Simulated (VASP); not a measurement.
# SiGe in VASP: further runs

The runs below take SiGe through single point, with PBE+D3(BJ).

Everything below comes from runs of VASP 6.6.1. Logs are shortened: lines on timing, memory, paths and dates and some standing lists are left out, and cuts for length are marked.

**1. The slab as given**

The cell holds a slab with vacuum, 2 atoms: a = 3.921 Å, b = 3.921 Å, c = 28.000 Å, α = 90.00°, β = 90.00°, γ = 120.00°.

The cell was built by a generator and needn't be a form met in nature.

**2. Single point, PBE+D3(BJ) (the clean substrate in the cell of the map)**

INCAR reads:

```
SYSTEM = SiGe
ALGO = Fast
DIPOL = 0.5 0.5 0.267
EDIFF = 1E-6
ENCUT = 520
GGA = PE
IDIPOL = 3
ISIF = 2
ISMEAR = 0
IVDW = 12
LASPH = .TRUE.
LCHARG = .TRUE.
LDIPOL = .TRUE.
LELF = .TRUE.
LREAL = .FALSE.
LVACPOTAV = .TRUE.
LVHAR = .TRUE.
LWAVE = .FALSE.
NBANDS = 16
NELM = 100
PREC = Accurate
SIGMA = 0.1
```

KPOINTS reads:

```
k-points
0
G
  9 9 1
  0 0 0
```

POSCAR reads:

```
SiGe
1.0
    3.9206508983      0.0000000000      0.0000000000
   -1.9603254491      3.3953832773      0.0000000000
    0.0000000000      0.0000000000     16.0880098198
Si Ge
1 1
Direct
    0.3333333333      0.6666666667      0.2851819381
    0.6666666667      0.3333333333      0.2486323694
```

Potentials or basis: VASP PAW PBE potentials, release 64 (Si, Ge_d).

Launch:

```sh
> cat potpaw_PBE.64/Si/POTCAR potpaw_PBE.64/Ge_d/POTCAR > POTCAR
> mpirun -np 1 vasp_std > vasp.out
```

OUTCAR:

```text
SYSTEM = SiGe
   EDIFF = 1E-6
   ENCUT = 520
   GGA = PE
   ISIF = 2
   ISMEAR = 0
   IVDW = 12
   LASPH = .TRUE.
   LREAL = .FALSE.
   NELM = 100
   PREC = Accurate
 IVDW          = 12

 ion  position               nearest neighbor table
   1  0.333  0.667  0.285-   2 2.34   2 2.34   2 2.34
   2  0.667  0.333  0.249-   1 2.34   1 2.34   1 2.34

  LATTYP: Found a hexagonal cell.
 ALAT       =     3.9206508983
 C/A-ratio  =     4.1034027862

  Lattice vectors:

 A1 = (   3.9206508983,   0.0000000000,   0.0000000000)
 A2 = (  -1.9603254491,   3.3953832773,   0.0000000000)
 A3 = (   0.0000000000,   0.0000000000,  16.0880098198)

Analysis of symmetry for initial positions (statically):
=====================================================================
 Subroutine PRICEL returns:
 Original cell was already a primitive cell.

 Routine SETGRP: Setting up the symmetry group for a
 hexagonal supercell.

 Subroutine GETGRP returns: Found  6 space group operations
 (whereof  6 operations were pure point group operations)
 out of a pool of 24 trial point group operations.

The static configuration has the point symmetry C_3v.

Analysis of symmetry for dynamics (positions and initial velocities):
=====================================================================
 Subroutine PRICEL returns:
 Original cell was already a primitive cell.

 Routine SETGRP: Setting up the symmetry group for a
 hexagonal supercell.

 Subroutine GETGRP returns: Found  6 space group operations
 (whereof  6 operations were pure point group operations)
 out of a pool of 24 trial point group operations.

The dynamic configuration has the point symmetry C_3v.

 Subroutine INISYM returns: Found  6 space group operations
 (whereof  6 operations are pure point group operations),
 and found     1 'primitive' translations

----------------------------------------------------------------------------------------

                                     Primitive cell

  volume of cell :     214.1654

  direct lattice vectors                    reciprocal lattice vectors
     3.920650898  0.000000000  0.000000000     0.255059689  0.147258780  0.000000000
    -1.960325449  3.395383277  0.000000000     0.000000000  0.294517561  0.000000000
     0.000000000  0.000000000 16.088009820     0.000000000  0.000000000  0.062158092

  length of vectors
     3.920650898  3.920650898 16.088009820     0.294517561  0.294517561  0.062158092

  position of ions in fractional coordinates (direct lattice)
     0.333333333  0.666666667  0.285181938
     0.666666667  0.333333333  0.248632369

  ion indices of the primitive-cell ions
   primitive index   ion index
                 1           1
                 2           2

----------------------------------------------------------------------------------------

 KPOINTS: k-points

Automatic generation of k-mesh.
 Grid dimensions read from file:
 generate k-points for:    9    9    1

 Generating k-lattice:

  Cartesian coordinates                     Fractional coordinates (reciprocal lattice)
     0.028339965  0.016362087  0.000000000     0.111111111  0.000000000  0.000000000
     0.000000000  0.032724173  0.000000000     0.000000000  0.111111111  0.000000000
     0.000000000  0.000000000  0.062158092     0.000000000  0.000000000  1.000000000

  Length of vectors
     0.032724173  0.032724173  0.062158092

  Shift w.r.t. Gamma in fractional coordinates (k-lattice)
     0.000000000  0.000000000  0.000000000

 Subroutine IBZKPT returns following result:
 ===========================================

 Found     12 irreducible k-points:

 Following reciprocal coordinates:
            Coordinates               Weight
  0.000000  0.000000  0.000000      1.000000
  0.111111 -0.000000  0.000000      6.000000
  0.222222 -0.000000  0.000000      6.000000
  0.333333  0.000000  0.000000      6.000000
  0.444444 -0.000000  0.000000      6.000000
  0.111111  0.111111  0.000000      6.000000
  0.222222  0.111111  0.000000     12.000000
  0.333333  0.111111  0.000000     12.000000
  0.444444  0.111111  0.000000      6.000000
  0.222222  0.222222  0.000000      6.000000
  0.333333  0.222222  0.000000     12.000000
  0.333333  0.333333  0.000000      2.000000
   k-points           NKPTS =     12   k-points in BZ     NKDIM =     12   number of bands    NBANDS=     16
   number of dos      NEDOS =    301   number of ions     NIONS =      2
   total plane-waves  NPLWV = 108000
   dimension x,y,z NGX =    30 NGY =   30 NGZ =  120
   dimension x,y,z NGXF=    60 NGYF=   60 NGZF=  240
   ions per type =               1   1
   NGX,Y,Z   is equivalent  to a cutoff of  12.72, 12.72, 12.40 a.u.
   NGXF,Y,Z  is equivalent  to a cutoff of  25.44, 25.44, 24.80 a.u.
 SYSTEM =  SiGe
   PREC   = accura    normal or accurate (medium, high low for compatibility)
   ISTART =      0    job   : 0-new  1-cont  2-samecut
   ICHARG =      2    charge: 1-file 2-atom 10-const
   ISPIN  =      1    spin polarized calculation?
   LNONCOLLINEAR =      F non collinear calculations
   LSORBIT =      F    spin-orbit coupling
   LASPH  =      T    aspherical Exc in radial PAW
   ENCUT  =  520.0 eV  38.22 Ry    6.18 a.u.   7.29  7.29 29.91*2*pi/ulx,y,z
   NELM   =    100;   NELMIN=  2; NELMDL= -5     # of ELM steps
   EDIFF  = 0.1E-05   stopping-criterion for ELM
   LREAL  =      F    real-space projection
   EDIFFG = 0.1E-04   stopping-criterion for IOM
   NSW    =      0    number of steps for IOM
   IBRION =     -1    ionic relax: 0-MD 1-quasi-New 2-CG
   NFREE  =      0    steps in history (QN), initial steepest desc. (CG)
   ISIF   =      2    stress and relaxation
   ISYM   =      2    0-nonsym 1-usesym 2-fastsym
   POTIM  = 0.5000    time-step for ionic-motion
   TEBEG  =    0.0;   TEEND  =   0.0 temperature during run
   PSTRESS=    0.0 pullay stress
   NELECT =      18.0000    total number of electrons
   NUPDOWN=      -1.0000    fix difference up-down
   EMIN   =  10.00;   EMAX   =-10.00  energy-range for DOS
   EFERMI =   0.00;   METHOD = LEGACY
   ISMEAR =     0;   SIGMA  =   0.10  broadening in eV -4-tet -1-fermi 0-gaus
   EFERMI_NEDOS =   21; number of points for ismear=-14 and -15
   IALGO  =     68    algorithm
   IMIX   =      4    mixing-type and parameters
     AMIX     =   0.40;   BMIX     =  1.00
     AMIX_MAG =   1.60;   BMIX_MAG =  1.00
  volume/ion in A,a.u.               =     107.08       722.63
  Fermi-wavevector in a.u.,A,eV,Ry     =   0.717105  1.355131  6.996648  0.514239
  Thomas-Fermi vector in A             =   1.805698
   LORBIT       =      0    0 simple, 1 ext, 2 COOP (PROOUT), +10 PAW based schemes
   GGA     = PE    functional components
   LHFCALC =     F    Hartree Fock is set to
   AEXX    =    0.0000 exact exchange contribution
   IVDW    =    12    specifies the selected vdW correction
   LEPSILON=     F    determine dielectric tensor
   LRPA    =     F    only Hartree local field effects (RPA)
 non-spin polarized calculation
 RMM-DIIS sequential band-by-band and
 Gauss-broadening in eV      SIGMA  =   0.10
  energy-cutoff  :      520.00
  volume of cell :      214.17
 maximum number of plane-waves:      5849
 NGX is ok and might be reduce to    30
   NGX = 15   NGY = 15   NGZ = 59

 number of electron      18.0000006 magnetization

 dipolmoment           0.000000      0.000000      0.007468 electrons x Angstroem

 Free energy of the ion-electron system (eV)
  ---------------------------------------------------
  ext. energy  EPLUGINS =         0.00000000
  ---------------------------------------------------
  free energy    TOTEN  =        -8.76367758 eV

  energy without entropy =       -8.76089323  energy(sigma->0) =       -8.76228541

 E-fermi :  -2.5650     XC(G=0):  -2.7738

 val. band max:       -2.5674765465   @ k =   0.3333   0.3333   0.0000
 cond. band min:      -2.5624381761   @ k =   0.3333   0.3333   0.0000
 fundamental gap:      0.0050383704
 Fermi energy:        -2.5649573615

 k-point     1 :       0.0000    0.0000    0.0000
  band No.  band energies     occupation
      1     -26.9659      2.00000
      2     -26.9341      2.00000
      3     -26.9341      2.00000
      4     -26.8895      2.00000
      5     -26.8895      2.00000
      6     -13.8619      2.00000
[... 8 lines left out ...]
     15       2.0269      0.00000
     16       3.3772      0.00000

 k-point     2 :       0.1111   -0.0000    0.0000
  band No.  band energies     occupation
      1     -26.9652      2.00000
      2     -26.9345      2.00000
      3     -26.9341      2.00000
      4     -26.8896      2.00000
      5     -26.8884      2.00000
      6     -13.7213      2.00000
[... 8 lines left out ...]
     15       2.1400      0.00000
     16       3.2405      0.00000

 k-point     3 :       0.2222   -0.0000    0.0000
  band No.  band energies     occupation
      1     -26.9633      2.00000
      2     -26.9357      2.00000
      3     -26.9341      2.00000
      4     -26.8900      2.00000
      5     -26.8857      2.00000
      6     -13.3059      2.00000
[... 8 lines left out ...]
     15       2.7227      0.00000
     16       3.1601      0.00000

 k-point     4 :       0.3333    0.0000    0.0000
  band No.  band energies     occupation
      1     -26.9612      2.00000
      2     -26.9371      2.00000
      3     -26.9341      2.00000
      4     -26.8903      2.00000
      5     -26.8826      2.00000
      6     -12.6482      2.00000
[... 8 lines left out ...]
     15       3.9472      0.00000
     16       4.8228      0.00000
[... 96 lines left out ...]
 k-point    10 :       0.2222    0.2222    0.0000
  band No.  band energies     occupation
      1     -26.9601      2.00000
      2     -26.9372      2.00000
      3     -26.9346      2.00000
      4     -26.8891      2.00000
      5     -26.8827      2.00000
      6     -12.2613      2.00000
[... 8 lines left out ...]
     15       3.8546      0.00000
     16       4.1265      0.00000

 k-point    11 :       0.3333    0.2222    0.0000
  band No.  band energies     occupation
      1     -26.9590      2.00000
      2     -26.9376      2.00000
      3     -26.9350      2.00000
      4     -26.8883      2.00000
      5     -26.8822      2.00000
      6     -11.5260      2.00000
[... 8 lines left out ...]
     15       4.7916      0.00000
     16       4.9384      0.00000

 k-point    12 :       0.3333    0.3333    0.0000
  band No.  band energies     occupation
      1     -26.9585      2.00000
      2     -26.9375      2.00000
      3     -26.9353      2.00000
      4     -26.8870      2.00000
      5     -26.8831      2.00000
      6     -11.0694      2.00000
[... 8 lines left out ...]
     15       4.3937      0.00000
     16       4.5912      0.00000

------------------------ aborting loop because EDIFF is reached ----------------------------------------

 Edisp (eV)   -0.34556

 E8    (eV) :    -0.1590

  FORCE on cell =-STRESS in cart. coord.  units (eV):
  Direction    XX          YY          ZZ          XY          YZ          ZX
  --------------------------------------------------------------------------------------
  -------------------------------------------------------------------------------------
  Total      -0.03070    -0.03070    -0.01723    -0.00000     0.00000     0.00000
  in kB      -0.22969    -0.22969    -0.12886    -0.00000     0.00000     0.00000
  external pressure =       -0.20 kB  Pullay stress =        0.00 kB

 VOLUME and BASIS-vectors are now :
 -----------------------------------------------------------------------------
  energy-cutoff  :      520.00
  volume of cell :      214.17
      direct lattice vectors                 reciprocal lattice vectors
     3.920650898  0.000000000  0.000000000     0.255059689  0.147258780  0.000000000
    -1.960325449  3.395383277  0.000000000     0.000000000  0.294517561  0.000000000
     0.000000000  0.000000000 16.088009820     0.000000000  0.000000000  0.062158092

 POSITION                                       TOTAL-FORCE (eV/Angst)
 -----------------------------------------------------------------------------------
     -0.00000      2.26359      4.58801        -0.000000      0.000000     -0.004798
      1.96033      1.13179      4.00000         0.000000      0.000000      0.004798
 -----------------------------------------------------------------------------------
    total drift:                               -0.000001      0.000001     -0.003742

  FREE ENERGIE OF THE ION-ELECTRON SYSTEM (eV)
  ---------------------------------------------------
  free  energy   TOTEN  =        -9.1092338053 eV

  energy  without entropy=       -9.1064494514  energy(sigma->0) =       -9.10784163

 vacuum level on the upper side and lower side of the slab         2.017         1.916
```

Wall time 74 s (1 thread of Intel Xeon 6975P-C (Granite Rapids), shared host); peak memory 0.31 GiB.

Results:

```
Free energy                            : -9.1092 eV
Largest force                          : 0.005 eV/Å
Band gap on the k mesh                 : 0.01 eV, direct
Dispersion energy per atom             : -0.173 eV
Ionisation potential of the upper face : 4.58 eV
```

Forces on the atoms (eV/Å):
```
Si   0.000  0.000 -0.005
Ge   0.000  0.000  0.005
```

Levels at points of the mesh, in eV from the valence-band top:
```tsv
k point	band 6	band 7	band 8	band 9	band 10	band 11	band 12	band 13
(0.00, 0.00, 0.00)	-11.29	-3.28	-0.79	-0.79	1.28	2.41	3.53	3.53
```

**3. Single point, PBE+D3(BJ)**

INCAR reads:

```
SYSTEM = SiGe
PREC     = Accurate       ! precision mode
ENCUT    = 520            ! plane-wave cutoff, eV
EDIFF    = 1E-6           ! SCF threshold, eV
ISMEAR   = 0              ! smearing method
SIGMA    = 0.1            ! smearing width, eV
LREAL    = .FALSE.        ! projectors in reciprocal space
LASPH    = .TRUE.         ! aspherical terms in the spheres
NELM     = 100            ! most SCF steps
ALGO     = Fast           ! electronic algorithm
ISIF     = 2              ! what is computed and relaxed
LWAVE    = .FALSE.        ! write WAVECAR
LCHARG   = .FALSE.        ! write CHGCAR
LDIPOL   = .TRUE.       
IDIPOL   = 3            
DIPOL    = 0.5 0.5 0.500
GGA      = PE             ! functional
IVDW     = 12             ! dispersion correction
NBANDS   = 16             ! bands
```

KPOINTS reads:

```
Automatic mesh
0
G
  12 12 1
  0 0 0
```

POSCAR reads:

```
SiGe
1.0
    3.9206508983      0.0000000000      0.0000000000
   -1.9603254491      3.3953832773      0.0000000000
    0.0000000000      0.0000000000     28.0000000000
Si Ge
1 1
Direct
    0.3333333333      0.6666666667      0.5105001754
    0.6666666667      0.3333333333      0.4894998246
```

Potentials or basis: VASP PAW PBE potentials, release 64 (Si, Ge_d).

Launch:

```sh
> cat potpaw_PBE.64/Si/POTCAR potpaw_PBE.64/Ge_d/POTCAR > POTCAR
> mpirun -np 1 vasp_std > vasp.out
```

It took 3 min on 1 thread of Intel Xeon 6975P-C (Granite Rapids), shared host; peak memory 0.49 GiB.

Results (log left out):

```
Free energy                : -9.1120 eV
Largest force              : 0.006 eV/Å
Band gap on the k mesh     : 0.01 eV, direct
Dispersion energy per atom : -0.172 eV
```

Forces in eV/Å, atoms in the order of the input:
```
Si   0.000  0.000 -0.006
Ge   0.000  0.000  0.006
```

Levels at points of the mesh, in eV from the valence-band top:
```tsv
k point	band 6	band 7	band 8	band 9	band 10	band 11	band 12	band 13
(0.00, 0.00, 0.00)	-11.29	-3.28	-0.79	-0.79	1.28	2.42	3.53	3.53
(0.50, 0.00, 0.00)	-9.18	-7.22	-2.31	-1.09	0.67	1.46	5.54	6.41
```
